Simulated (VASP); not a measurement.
# CaSe in VASP: work function with PBE

Aim: the work function of CaSe with PBE.

All numbers are computed with VASP 6.6.1; they aren't measurements. Logs are shortened: lines on timing, memory, paths and dates and some standing lists are left out, and cuts for length are marked.

## Step 1: Starting point

The cell holds a slab with vacuum, 8 atoms: a = 4.218 Å, b = 4.218 Å, c = 30.948 Å, α = 90.00°, β = 90.00°, γ = 90.00°.

The cell was built by a generator and needn't be a form met in nature.

## Step 2: Work function, PBE

The input, INCAR:

```
PREC = Accurate
ENCUT = 520
EDIFF = 1E-7
ISMEAR = 0
SIGMA = 0.03
LREAL = F
LASPH = T
NELM = 60
ALGO = Normal
ISIF = 2
LWAVE = F
LCHARG = T
LDIPOL = T
IDIPOL = 3
DIPOL = 0.5 0.5 0.500
GGA = PE
LVHAR = T
LVACPOTAV = T
KPAR = 2
```

The input, KPOINTS:

```
Automatic mesh
0
Gamma
  6 6 1
```

The input, POSCAR:

```
CaSe                                    
1.0
    4.2181464700      0.0000000000      0.0000000000
    0.0000000000      4.2181464700      0.0000000000
    0.0000000000      0.0000000000     30.9480400000
  Ca              Se            
     4     4
Direct
     0.0000000000000000    0.0000000000000000    0.3585119752027642
     0.5000000000000000    0.5000000000000000    0.4505043580851013
     0.0000000000000000    0.0000000000000000    0.5494956419148987
     0.5000000000000000    0.5000000000000000    0.6414880247972358
     0.5000000000000000    0.5000000000000000    0.3534792361279438
     0.0000000000000000    0.0000000000000000    0.4524863541708617
     0.5000000000000000    0.5000000000000000    0.5475136458291381
     0.0000000000000000    0.0000000000000000    0.6465207638720563
```

Potentials or basis: VASP PAW PBE potentials, release 64 (Ca_sv, Se).

Command:

```sh
cat potpaw_PBE.64/Ca_sv/POTCAR potpaw_PBE.64/Se/POTCAR > POTCAR
mpirun -np 2 vasp_std > vasp.out
```

OUTCAR:

```text
PREC = Accurate
   ENCUT = 520
   EDIFF = 1E-7
   ISMEAR = 0
   LREAL = F
   LASPH = T
   NELM = 60
   ISIF = 2
   GGA = PE

 ion  position               nearest neighbor table
   1  0.000  0.000  0.359-   6 2.91
   2  0.500  0.500  0.451-   6 2.98   6 2.98   6 2.98   6 2.98
   3  0.000  0.000  0.549-   7 2.98   7 2.98   7 2.98   7 2.98
   4  0.500  0.500  0.641-   7 2.91
   5  0.500  0.500  0.353-
   6  0.000  0.000  0.452-   1 2.91   2 2.98   2 2.98   2 2.98   2 2.98
   7  0.500  0.500  0.548-   4 2.91   3 2.98   3 2.98   3 2.98   3 2.98
   8  0.000  0.000  0.647-

  LATTYP: Found a simple tetragonal cell.
 ALAT       =     4.2181464700
 C/A-ratio  =     7.3368813103

  Lattice vectors:

 A1 = (   4.2181464700,   0.0000000000,   0.0000000000)
 A2 = (   0.0000000000,   4.2181464700,   0.0000000000)
 A3 = (   0.0000000000,   0.0000000000,  30.9480400000)

Analysis of symmetry for initial positions (statically):
=====================================================================
 Subroutine PRICEL returns:
 Original cell was already a primitive cell.

 Routine SETGRP: Setting up the symmetry group for a
 simple tetragonal supercell.

 Subroutine GETGRP returns: Found 16 space group operations
 (whereof  8 operations were pure point group operations)
 out of a pool of 16 trial point group operations.

The static configuration has the point symmetry C_4v.
 The point group associated with its full space group is D_4h.

Analysis of symmetry for dynamics (positions and initial velocities):
=====================================================================
 Subroutine PRICEL returns:
 Original cell was already a primitive cell.

 Routine SETGRP: Setting up the symmetry group for a
 simple tetragonal supercell.

 Subroutine GETGRP returns: Found 16 space group operations
 (whereof  8 operations were pure point group operations)
 out of a pool of 16 trial point group operations.

The dynamic configuration has the point symmetry C_4v.
 The point group associated with its full space group is D_4h.

 Subroutine INISYM returns: Found 16 space group operations
 (whereof  8 operations are pure point group operations),
 and found     1 'primitive' translations

----------------------------------------------------------------------------------------

                                     Primitive cell

  volume of cell :     550.6510

  direct lattice vectors                    reciprocal lattice vectors
     4.218146470  0.000000000  0.000000000     0.237070952  0.000000000  0.000000000
     0.000000000  4.218146470  0.000000000     0.000000000  0.237070952  0.000000000
     0.000000000  0.000000000 30.948040000     0.000000000  0.000000000  0.032312224

  length of vectors
     4.218146470  4.218146470 30.948040000     0.237070952  0.237070952  0.032312224

  position of ions in fractional coordinates (direct lattice)
     0.000000000  0.000000000  0.358511975
     0.500000000  0.500000000  0.450504358
     0.000000000  0.000000000  0.549495642
     0.500000000  0.500000000  0.641488025
     0.500000000  0.500000000  0.353479236
     0.000000000  0.000000000  0.452486354
     0.500000000  0.500000000  0.547513646
     0.000000000  0.000000000  0.646520764

  ion indices of the primitive-cell ions
   primitive index   ion index
                 1           1
                 2           2
                 3           3
                 4           4
                 5           5
                 6           6
                 7           7
                 8           8

----------------------------------------------------------------------------------------

 KPOINTS: Automatic mesh

Automatic generation of k-mesh.
 Grid dimensions read from file:
 generate k-points for:    6    6    1

 Generating k-lattice:

  Cartesian coordinates                     Fractional coordinates (reciprocal lattice)
     0.039511825  0.000000000  0.000000000     0.166666667  0.000000000  0.000000000
     0.000000000  0.039511825  0.000000000     0.000000000  0.166666667  0.000000000
     0.000000000  0.000000000  0.032312224     0.000000000  0.000000000  1.000000000

  Length of vectors
     0.039511825  0.039511825  0.032312224

  Shift w.r.t. Gamma in fractional coordinates (k-lattice)
     0.000000000  0.000000000  0.000000000

 Subroutine IBZKPT returns following result:
 ===========================================

 Found     10 irreducible k-points:

 Following reciprocal coordinates:
            Coordinates               Weight
  0.000000  0.000000  0.000000      1.000000
  0.166667  0.000000  0.000000      4.000000
  0.333333  0.000000  0.000000      4.000000
  0.500000  0.000000  0.000000      2.000000
  0.166667  0.166667  0.000000      4.000000
  0.333333  0.166667  0.000000      8.000000
  0.500000  0.166667  0.000000      4.000000
  0.333333  0.333333  0.000000      4.000000
  0.500000  0.333333  0.000000      4.000000
  0.500000  0.500000  0.000000      1.000000
   k-points           NKPTS =     10   k-points in BZ     NKDIM =     10   number of bands    NBANDS=     38
   number of dos      NEDOS =    301   number of ions     NIONS =      8
   total plane-waves  NPLWV = 245760
   dimension x,y,z NGX =    32 NGY =   32 NGZ =  240
   dimension x,y,z NGXF=    64 NGYF=   64 NGZF=  480
   ions per type =               4   4
   NGX,Y,Z   is equivalent  to a cutoff of  12.61, 12.61, 12.89 a.u.
   NGXF,Y,Z  is equivalent  to a cutoff of  25.22, 25.22, 25.78 a.u.
 SYSTEM =  unknown system
   PREC   = accura    normal or accurate (medium, high low for compatibility)
   ISTART =      0    job   : 0-new  1-cont  2-samecut
   ICHARG =      2    charge: 1-file 2-atom 10-const
   ISPIN  =      1    spin polarized calculation?
   LNONCOLLINEAR =      F non collinear calculations
   LSORBIT =      F    spin-orbit coupling
   LASPH  =      T    aspherical Exc in radial PAW
   ENCUT  =  520.0 eV  38.22 Ry    6.18 a.u.   7.84  7.84 57.54*2*pi/ulx,y,z
   NELM   =     60;   NELMIN=  2; NELMDL= -5     # of ELM steps
   EDIFF  = 0.1E-06   stopping-criterion for ELM
   LREAL  =      F    real-space projection
   EDIFFG = 0.1E-05   stopping-criterion for IOM
   NSW    =      0    number of steps for IOM
   IBRION =     -1    ionic relax: 0-MD 1-quasi-New 2-CG
   NFREE  =      0    steps in history (QN), initial steepest desc. (CG)
   ISIF   =      2    stress and relaxation
   ISYM   =      2    0-nonsym 1-usesym 2-fastsym
   POTIM  = 0.5000    time-step for ionic-motion
   TEBEG  =    0.0;   TEEND  =   0.0 temperature during run
   PSTRESS=    0.0 pullay stress
   NELECT =      64.0000    total number of electrons
   NUPDOWN=      -1.0000    fix difference up-down
   EMIN   =  10.00;   EMAX   =-10.00  energy-range for DOS
   EFERMI =   0.00;   METHOD = LEGACY
   ISMEAR =     0;   SIGMA  =   0.03  broadening in eV -4-tet -1-fermi 0-gaus
   EFERMI_NEDOS =   21; number of points for ismear=-14 and -15
   IALGO  =     38    algorithm
   IMIX   =      4    mixing-type and parameters
     AMIX     =   0.40;   BMIX     =  1.00
     AMIX_MAG =   1.60;   BMIX_MAG =  1.00
  volume/ion in A,a.u.               =      68.83       464.50
  Fermi-wavevector in a.u.,A,eV,Ry     =   0.798931  1.509761  8.684475  0.638291
  Thomas-Fermi vector in A             =   1.905937
   LORBIT       =      0    0 simple, 1 ext, 2 COOP (PROOUT), +10 PAW based schemes
   GGA     = PE    functional components
   LHFCALC =     F    Hartree Fock is set to
   AEXX    =    0.0000 exact exchange contribution
   IVDW    =     0    specifies the selected vdW correction
   LEPSILON=     F    determine dielectric tensor
   LRPA    =     F    only Hartree local field effects (RPA)
 non-spin polarized calculation
 Gauss-broadening in eV      SIGMA  =   0.03
  energy-cutoff  :      520.00
  volume of cell :      550.65
 maximum number of plane-waves:     14876
 NGX is ok and might be reduce to    32
   NGX = 15   NGY = 15   NGZ =115

 dipolmoment           0.000000      0.000000     -0.000000 electrons x Angstroem

 number of electron      63.9999990 magnetization

 dipolmoment           0.000000      0.000000      0.000000 electrons x Angstroem

 Free energy of the ion-electron system (eV)
  ---------------------------------------------------
  ext. energy  EPLUGINS =         0.00000000
  ---------------------------------------------------
  free energy    TOTEN  =       -37.13458374 eV

  energy without entropy =      -37.13458374  energy(sigma->0) =      -37.13458374

 E-fermi :  -1.9546     XC(G=0):  -3.9005

 val. band max:       -2.0961942482   @ k =   0.0000   0.0000   0.0000
 cond. band min:       0.1392442389   @ k =   0.0000   0.0000   0.0000
 fundamental gap:      2.2354384870
 Fermi energy:        -1.9545866987

 k-point     1 :       0.0000    0.0000    0.0000
  band No.  band energies     occupation
      1     -42.1299      2.00000
      2     -42.1299      2.00000
      3     -41.8526      2.00000
      4     -41.8493      2.00000
      5     -23.2234      2.00000
      6     -23.2231      2.00000
[... 30 lines left out ...]
     37       1.3672      0.00000
     38       1.4872      0.00000

 k-point     2 :       0.1667    0.0000    0.0000
  band No.  band energies     occupation
      1     -42.1295      2.00000
      2     -42.1295      2.00000
      3     -41.8519      2.00000
      4     -41.8491      2.00000
      5     -23.2227      2.00000
      6     -23.2224      2.00000
[... 30 lines left out ...]
     37       1.6437      0.00000
     38       1.8335      0.00000
[... 285 lines left out ...]
     37       2.6277      0.00000
     38       2.6278      0.00000

 k-point    10 :       0.5000    0.5000    0.0000
  band No.  band energies     occupation
      1     -42.1262      2.00000
      2     -42.1262      2.00000
      3     -41.8471      2.00000
      4     -41.8471      2.00000
      5     -23.2153      2.00000
      6     -23.2153      2.00000
[... 30 lines left out ...]
     37       2.6842      0.00000
     38       2.7410      0.00000

------------------------ aborting loop because EDIFF is reached ----------------------------------------

  FORCE on cell =-STRESS in cart. coord.  units (eV):
  Direction    XX          YY          ZZ          XY          YZ          ZX
  --------------------------------------------------------------------------------------
  -------------------------------------------------------------------------------------
  Total       -2.1368297     -2.1368297     -0.1995016      0.0000000      0.0000000      0.0000000
  in kB       -6.2173315     -6.2173315     -0.5804709      0.0000000      0.0000000      0.0000000
  external PRESSURE =      -4.3383780 kB  Pullay stress =       0.0000000 kB

 VOLUME and BASIS-vectors are now :
 -----------------------------------------------------------------------------
  energy-cutoff  :      520.00
  volume of cell :      550.65
      direct lattice vectors                 reciprocal lattice vectors
     4.218146470  0.000000000  0.000000000     0.237070952  0.000000000  0.000000000
     0.000000000  4.218146470  0.000000000     0.000000000  0.237070952  0.000000000
     0.000000000  0.000000000 30.948040000     0.000000000  0.000000000  0.032312224

 POSITION                                       TOTAL-FORCE (eV/Angst)
 -----------------------------------------------------------------------------------
      0.00000      0.00000     11.09524         0.000000     -0.000000      0.005613
      2.10907      2.10907     13.94223        -0.000000     -0.000000      0.006590
      0.00000      0.00000     17.00581         0.000000     -0.000000     -0.006590
      2.10907      2.10907     19.85280         0.000000     -0.000000     -0.005613
      2.10907      2.10907     10.93949         0.000000      0.000000      0.007187
      0.00000      0.00000     14.00357         0.000000      0.000000      0.008725
      2.10907      2.10907     16.94447         0.000000     -0.000000     -0.008725
      0.00000      0.00000     20.00855         0.000000     -0.000000     -0.007187
 -----------------------------------------------------------------------------------
    total drift:                                0.000000      0.000000      0.000000

  FREE ENERGIE OF THE ION-ELECTRON SYSTEM (eV)
  ---------------------------------------------------
  free  energy   TOTEN  =       -37.1345837385 eV

  energy  without entropy=      -37.1345837385  energy(sigma->0) =      -37.13458374

 vacuum level on the upper side and lower side of the slab         2.726         2.726
```

It took 2 min on 2 MPI ranks of Intel Xeon 6975P-C (Granite Rapids), shared host; peak memory 0.63 GiB.

What came out:

- Free energy: -37.1346 eV
- Largest force: 0.009 eV/Å
- Band gap on the k mesh: 2.24 eV, direct
- Ionisation potential of the upper face: 4.82 eV

Forces in eV/Å, atoms in the order of the input:
```
Ca   0.000  0.000  0.006
Ca   0.000  0.000  0.007
Ca   0.000  0.000 -0.007
Ca   0.000  0.000 -0.006
Se   0.000  0.000  0.007
Se   0.000  0.000  0.009
Se   0.000  0.000 -0.009
Se   0.000  0.000 -0.007
```
